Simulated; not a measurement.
**Relaxing tungsten (diamond)**

Theory: DFT, RPBE, plane waves (420 eV) with PAW, scalar-relativistic. The PAW files were generated under PBE, with cores re-solved for the functional.

k-point mesh 10×10×10, Fermi-Dirac smearing 0.1 eV, no spin polarisation. Cell and atoms relax.

Starting structure:

```
W
1.0
     0.00000    2.77607    2.77607
     2.77607    0.00000    2.77607
     2.77607    2.77607    0.00000
W
2
Direct
  0.12500 0.12500 0.12500
  0.87500 0.87500 0.87500
```

Task: What cell does the relaxation end in?

Result: Fd-3m with a = 5.868 Å; 25.25 Å³ per atom against 21.39 at the start (18.0 %).

Task: How much energy does the relaxation gain?

Result: 273.6 meV per atom.

The RPBE relaxation behind this (2 atoms in its input) took 2.8 s of wall time on 2 threads of Intel Xeon 6975P-C (Granite Rapids). The host was shared, and the program was a development build.
